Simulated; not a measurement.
A crystal relaxed with r2SCAN has space group Pm-3m (No. 221) and a = 4.837 Å.

| atom | site | x | y | z |
| --- | --- | --- | --- | --- |
| Pb | 1a | 0.0000 | 0.0000 | 0.0000 |
| O | 1b | 0.5000 | 0.5000 | 0.5000 |
| Xx | 3c | 0.5000 | 0.5000 | 0.0000 |

The r2SCAN gap is direct at Γ: 0.19 eV. HSE06 gives a direct gap of 0.44 eV at Γ. PBE gives no gap: the lowest nominally empty band dips 0.07 eV below the top of the last filled one (its bottom at Γ–X (0.10 of the way from Γ), the top at Γ), so the cell is a metal or semimetal at this level. Meshes: r2SCAN 6×6×6, HSE06 4×4×4, PBE 6×6×6.

Task: Which element is Xx?
A. Mg
B. Ca
C. Sr
D. Be

Result: B. Xx is Ca: antiperovskite Ca3PbO. Around Pb lie 12 Ca at 3.42 Å; around O lie 6 Ca at 2.42 Å; around Ca lie 2 O at 2.42 Å and 4 Pb at 3.42 Å.

Note: simulated data, non-magnetic, for a generated structure that need not be the stable one.

Spin-orbit coupling is left out; in compounds of Pb, Bi, Tl or Hg it can lower a gap by up to about 1 eV, split its edges or invert the bands.

Where an edge lies off the special points, it is a point of the mesh or the k point where a search put PBE's edge or least direct gap, reused for the other functionals, whose own edges may lie a little apart.

The meshes of the hybrids are coarse, so their gaps aren't converged to the digits shown.

Run times: 6 timed runs behind this (inputs of 5 atoms) took 1.3 to 37 s of wall time each (median 5 s), on 4 threads of Intel Xeon Platinum 8375C (Ice Lake). Of these: PBE band structure, 2.1 s; r2SCAN single point, 3.1 s; PBE relaxation, 7 s; r2SCAN relaxation, 8.6 s; HSE06 single point, 37 s. The times give a sense of scale, and aren't a controlled comparison. The hosts were shared with other jobs. The program was a development build.
